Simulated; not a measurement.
**GdSi (FeB type): a single-point run**

Wanted: a converged single-point run for GdSi (FeB type), and a check of what comes out. The structure is shown as the input types it.

Program: an electronic-structure code. Level of theory: DFT PBE+U, scalar-relativistic, plane waves, PAW. These are calculated values, not measurements.

1 further run of the same task is left out (it didn't finish).

### Step 1. The structure to begin with

The structure is orthorhombic, space group Pnma (No. 62). Conventional cell: a = 7.993 Å, b = 3.884 Å, c = 5.779 Å, α = 90.00°, β = 90.00°, γ = 90.00°. Gd (site symmetry m) has 7 Si at 2.99 to 3.18 Å as nearest neighbours. Around Si (site symmetry m) lie 2 Si at 2.49 Å and 7 Gd at 2.99 to 3.18 Å.

As a file:

```
Gd Si
1.0
     7.99306    0.00000    0.00000
     0.00000    3.88356    0.00000
     0.00000    0.00000    5.77882
Gd Si
4 4
Direct
  0.82120 0.25000 0.11513
  0.32120 0.25000 0.38487
  0.17880 0.75000 0.88487
  0.67880 0.75000 0.61513
  0.96368 0.25000 0.62442
  0.46368 0.25000 0.87558
  0.03632 0.75000 0.37558
  0.53632 0.75000 0.12442
```

### Step 2. The run

File input.yaml:

```yaml
crystal:
  lattice:
    - [7.9930592339, 0.0, 0.0]
    - [0.0, 3.883555217, 0.0]
    - [0.0, 0.0, 5.7788157814]
  atoms:
    - { symbol: Gd, position: [0.8212026739, 0.25, 0.1151293699], spin: 7.0 }
    - { symbol: Gd, position: [0.3212026739, 0.25, 0.3848706301], spin: 7.0 }
    - { symbol: Gd, position: [0.1787973261, 0.75, 0.8848706301], spin: 7.0 }
    - { symbol: Gd, position: [0.6787973261, 0.75, 0.6151293699], spin: 7.0 }
    - { symbol: Si, position: [-0.0363198207, 0.25, 0.6244235379] }
    - { symbol: Si, position: [0.4636801793, 0.25, 0.8755764621] }
    - { symbol: Si, position: [1.0363198207, 0.75, 0.3755764621] }
    - { symbol: Si, position: [0.5363198207, 0.75, 0.1244235379] }
basis:
  ecutwfc: 420
  ecutrho_ratio: 4
kpoints:
  mp_grid: { grid: [4, 6, 4] }
hamiltonian:
  xc: pbe
  hubbard: { sites: [{ species: Gd, l: f, u_eff: 6.0 }] }
scf:
  occupations: { method: gaussian, width: 0.05 }
  convergence: { dr2_threshold: 1.0e-16 }
  max_iter: 60
output:
  forces: true
  stress: true
magnetization:
  spin_polarized: true
```

The run is started by

```sh
dft run input.yaml --threads 4 --pin off --max-ram 8192MiB --backend cpu --events-out ev --progress --plain --runs-dir out
```

Q: Will this input give a usable result? If not, why, and what should change?

The program finished normally, with warnings (filled band counts differ across k points, stability check not made). Convergence says nothing about whether the input makes sense.

The suspect setting: scf.convergence.dr2_threshold is 1.0e-16. What could go wrong: threshold needlessly tight. Once met, so tight a threshold does no harm; it costs cycles.

To check: delete scf.convergence.dr2_threshold (the default then holds).

Run times: of two timed runs behind this (inputs of 8 atoms), the shorter needed 60 s of wall time and the longer 2 min, on 4 threads of Arm Neoverse V2. The hosts were shared, so the times are rough. The program was a development build.
